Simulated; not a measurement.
## Forms of Cd2S: one energy to predict

Method: DFT PBE, scalar-relativistic, plane waves, PAW. All cells share a 420 eV cutoff and Γ-centred k meshes spaced about 0.3 Å⁻¹ or finer (0.25 for metals, 2π included). No spin polarisation.

Temperature and zero-point effects are left out. Rows are sorted by volume; energies count from the lowest form computed. Coordination counts S atoms around Cd (those within 1.25 times the shortest such distance or 1.15 times the sum of covalent radii; the shortest distance is added where it is long for a bond; a slash parts the counts of unlike sites).

```
row                             form    source  atoms           coordination  V (Å³/atom)  gap on mesh (eV)  ΔE (meV/atom)
  1  anti-cadmium iodide type, P-3m1  invented      3                   Cd 3         22.6                 0             12
  2                             Cmcm  invented      6                 Cd 2/4         22.6                 0             54
  3                           P4/nmm  invented      6      Cd 4 from 3.6 Å/5         23.4                 0            121
  4                            P-4m2  invented      6    Cd 2/4/4 from 3.6 Å         25.6                 0              0
  5                             P3m1  invented      6  Cd 1/1 from 3.1 Å/3/4         26.9                 0              ?
  6                             Cmmm  invented      3                   Cd 2         27.5              0.10            147
```

The cell of row 5:

```yaml
crystal:
  lattice:
    - [4.17544, 0.00000, 0.00000]
    - [-2.08772, 3.61603, 0.00000]
    - [0.00000, 0.00000, 10.70918]
  atoms:
    - { symbol: Cd, position: [0.33333, 0.66667, 0.33171] }
    - { symbol: Cd, position: [0.33333, 0.66667, 0.85852] }
    - { symbol: Cd, position: [0.66667, 0.33333, 0.67017] }
    - { symbol: Cd, position: [0.00000, 0.00000, 0.00778] }
    - { symbol: S, position: [0.00000, 0.00000, 0.24923] }
    - { symbol: S, position: [0.33333, 0.66667, 0.57359] }
```

Task: Estimate the missing energy, and say where the row ranks.

Result: 30 meV/atom, which puts it above row 1 and below row 2. Counting S atoms around Cd, row 5 has Cd 1/1 from 3.1 Å/3/4 and the lowest form (row 4) has Cd 2/4/4 from 3.6 Å.

An observed structure of this formula, if there is one, may be missing.

For metals, differences of a few meV/atom aren't resolved. Kohn–Sham gaps at this level usually fall short of measured ones. Cells relaxed within their symmetry can be saddle points. Some structure types and database cells were kept out of the candidates from the start, so a known form may be missing.

Cd2S has two more valence electrons per formula unit than Cd²⁺ and S²⁻ require. These enter Cd 5s-derived states, favouring Cd-Cd bonding and, in most of these cells, metallic behaviour. The row 5 cell shows how this can be accommodated: a CdS-like slab with tetrahedral Cd alternates with Cd-rich layers in which some atoms have little contact with sulfur. Its estimated 30 meV/atom is plausible for such partial separation into sulfide and metal. The lowest form probably follows the same principle, since one of its Cd sites has sulfur only from 3.6 Å.

Separation alone doesn't set the order, however. Row 3 also has Cd remote from sulfur yet lies at 121 meV/atom, while row 1, with uniform threefold Cd, lies at only 12. How well each framework satisfies both Cd-S and Cd-Cd bonding probably matters more. The ranking doesn't establish stability against decomposition into CdS and Cd metal, the outcome expected from cadmium's strong preference for the divalent state.

Time and hardware: 13 of the runs behind this (1 unconverged or failed) lasted 6.8 s to 7.5 min of wall time each (median 50 s), on 1 to 3 threads of Intel Xeon 6975P-C (Granite Rapids). Of these: PBE cell relaxation (11 runs, 3 to 6 atoms), 6.8 s to 3.7 min each on one thread; PBE phonon run, 7.5 min on 3 threads. Launch command of the longest: `dft run input.yaml --threads 3 --pin off --max-ram 7680MiB --backend cpu --events-out ev --progress --plain --runs-dir out`. This isn't a like-for-like benchmark. The hosts were shared, so the times are rough. The program was a development build.
